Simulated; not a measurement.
Calculated ¹⁷O NMR of the central transition for YVO4

Cell: an entry of the Crystallography Open Database (COD), its atoms then relaxed with PBE in this cell.

Space group I4_1/amd:1 (No. 141); a = 7.1200, c = 6.2890 Å.

| site | Wyckoff | site symmetry | x | y | z |
| --- | --- | --- | --- | --- | --- |
| Y | 4a | -4m2 | 0.0000 | 0.5000 | 0.2500 |
| V | 4b | -4m2 | 0.0000 | 0.0000 | 0.5000 |
| O | 16h | .m. | 0.0000 | 0.1851 | 0.3259 |

One atom of each set is listed; the run and its k-mesh use a cell of 12 atoms with edges of 5.94, 5.94, 5.94 Å.

All values are calculated (DFT, r2SCAN, plane waves and PAW (field gradients read without the response of the frozen cores, which leaves them typically 4 to 6 % off), scalar-relativistic, 500 eV cutoff, Γ-centred 5×5×5 k-points, Fermi–Dirac smearing 0.02 eV), not measured.

¹⁷O has I = 5/2 and Q = -25.58 mb (Pyykkö 2018); at 14.1 T its Larmor frequency is ν₀ = 81.4 MHz. Only the quadrupole interaction is simulated: positions count from each site's isotropic chemical shift, and J coupling is left out, as are shift anisotropy and dipolar coupling, which fast spinning averages.

Question: Give C_Q, η, the quadrupolar product P_Q = |C_Q|(1 + η²/3)^½, the second-order isotropic shift and the breadth of the pattern (fast magic-angle spinning) for each O site.

Answer: 

```csv
site,first shell,C_Q (MHz),η,P_Q (MHz),δ_QIS (ppm),breadth (kHz)
O,1 V at 1.71 Å; also 2 Y at 2.29–2.44 Å,-1.31,0.72,1.42,-1.82,0.339
```

δ_QIS = −(ν_Q²/30ν₀²)[I(I+1) − 3/4](1 + η²/3) × 10⁶ ppm with ν_Q = 3|C_Q|/[2I(2I−1)]; it falls as 1/B₀² in ppm, and the breadth as 1/B₀ in kHz.

At O V_zz points along its bond to V (within 10°).

The largest force is 0.4 eV/Å, so the atoms aren't at the calculated equilibrium and relaxing them would move these values.

Cost: the run behind this (12 atoms in its input) needed 21 s of wall time on one thread of Intel Xeon Platinum 8375C (Ice Lake), with a peak memory of 0.94 GiB. The command was `dft run input.yaml --threads 1 --pin off --max-ram 3072MiB --backend cpu --events-out ev --progress --plain --runs-dir out`. The host was shared, and the program was a development build.
